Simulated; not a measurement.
The calculation used DFT PBE, scalar-relativistic, plane waves, PAW. All cells share a 420 eV cutoff and Γ-centred k meshes spaced about 0.3 Å⁻¹ or finer (0.25 for metals, 2π included). No spin polarisation.

Temperature and zero-point effects are left out.

Two relaxed structures of Cs3Rb3B:

1.

```cif
data_structure
_symmetry_space_group_name_H-M 'R32:H'
_symmetry_Int_Tables_number 155
_cell_length_a 9.3878
_cell_length_b 9.3878
_cell_length_c 22.0331
_cell_angle_alpha 90.000
_cell_angle_beta 90.000
_cell_angle_gamma 120.000
_cell_volume 1681.64
loop_
_atom_site_label
_atom_site_type_symbol
_atom_site_symmetry_multiplicity
_atom_site_Wyckoff_symbol
_atom_site_fract_x
_atom_site_fract_y
_atom_site_fract_z
_atom_site_occupancy
Cs1 Cs 9 e 0.68899 0.66667 0.16667 1
Rb1 Rb 9 d 0.33172 0.33333 0.33333 1
B1 B 3 a 0.00000 0.00000 0.00000 1
```

2.

```cif
data_structure
_symmetry_space_group_name_H-M 'C2/m'
_symmetry_Int_Tables_number 12
_cell_length_a 14.4587
_cell_length_b 8.6763
_cell_length_c 10.0077
_cell_angle_alpha 90.000
_cell_angle_beta 117.328
_cell_angle_gamma 90.000
_cell_volume 1115.33
loop_
_atom_site_label
_atom_site_type_symbol
_atom_site_symmetry_multiplicity
_atom_site_Wyckoff_symbol
_atom_site_fract_x
_atom_site_fract_y
_atom_site_fract_z
_atom_site_occupancy
Cs1 Cs 4 f 0.25000 0.75000 0.50000 1
Cs2 Cs 2 a 0.00000 0.00000 0.00000 1
Rb1 Rb 2 c 0.00000 0.00000 0.50000 1
Rb2 Rb 4 i 0.61607 0.00000 0.85602 1
B1 B 2 d 0.50000 0.00000 0.50000 1
```

Question: Which is lower in energy, and by how much?

Answer: Cell 1 is lower, by 38 meV/atom. Cell 1 has space group R32 (No. 155), 80.1 Å³/atom and no gap on its mesh; cell 2 has space group C2/m (No. 12), 79.7 Å³/atom and no gap. Counting Cs or Rb atoms around B (for each partner element, those within 1.25 times its shortest distance or 1.15 times the sum of covalent radii, where it is the nearest in units of that sum or under 1.3; a plus sign parts groups by distance over the sum of covalent radii), cell 1 has B 3 and cell 2 has B 2+4. Even the lower one lies +0.61 eV/atom against the reference forms of the elements (uncorrected), so neither is stable at this level. Both come from trial cells of a structure search, whose lowest cell (P1, 80.6 Å³/atom) lies 99 meV/atom below the lower of the two.

A magnetic state wasn't ruled out in cells without spin, among them R32, C2/m. With atoms moved at random, cell 1 (by 99 meV/atom) fell into a lower structure. Cell 2 had no clear such test and can be a saddle point. Some structure types and database cells were kept out of the candidates from the start, so a known form may be missing.

Cost: 3 of the runs behind this (PBE cell relaxation; inputs of 7 atoms) needed 2.8 to 10 min of wall time each, on one thread of Arm Neoverse V1. Launch command: `dft run input.yaml --threads 1 --pin off --max-ram 2560MiB --backend cpu --events-out ev --progress --plain --runs-dir out`. The hosts were shared, so the times are rough. The program was a development build.
